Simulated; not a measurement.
Input and command of a plane-wave DFT calculation:

```yaml
crystal:
  lattice:
    - [4.9911766322, 0.0, 0.0]
    - [0.0, 4.9911766322, 0.0]
    - [0.0, 0.0, 3.45053374]
  atoms:
    - { symbol: W, position: [0.0, 0.0, 0.0], spin: 1.0 }
    - { symbol: W, position: [0.5, 0.5, 0.5], spin: 1.0 }
    - { symbol: O, position: [0.3021617982, 0.3021617982, 0.0] }
    - { symbol: O, position: [0.6978382018, 0.6978382018, 0.0] }
    - { symbol: O, position: [0.8021617982, 0.1978382018, 0.5] }
    - { symbol: O, position: [0.1978382018, 0.8021617982, 0.5] }
basis:
  ecutwfc: 420
kpoints:
  mp_grid: { grid: [6, 6, 8] }
hamiltonian:
  xc: pbe
  hubbard: { sites: [{ species: W, l: d, u_eff: 6.2 }] }
scf:
  occupations: { method: gaussian, width: 0.02 }
output:
  forces: true
  stress: true
  eigenvalues: true
  populations: true
magnetization:
  spin_polarized: true
```

```bash
dft run input.yaml --threads 1 --pin off --max-ram 2560MiB --backend cpu --events-out ev --progress --plain --runs-dir out
```

Processor: Intel(R) Xeon(R) 6975P-C (Granite Rapids), 1 thread, on a host shared with other jobs.

**Question.** Estimate time, memory and problem size.

**Answer.** About 78 s on 1 thread of Intel(R) Xeon(R) 6975P-C (Granite Rapids) (shared host), peak memory 1.6 GiB. It solves 33 bands at 50 k points (the mesh reduced by the symmetry that the task leaves, which can be less than the crystal's) with about 1695 plane waves, in 19 SCF iterations.
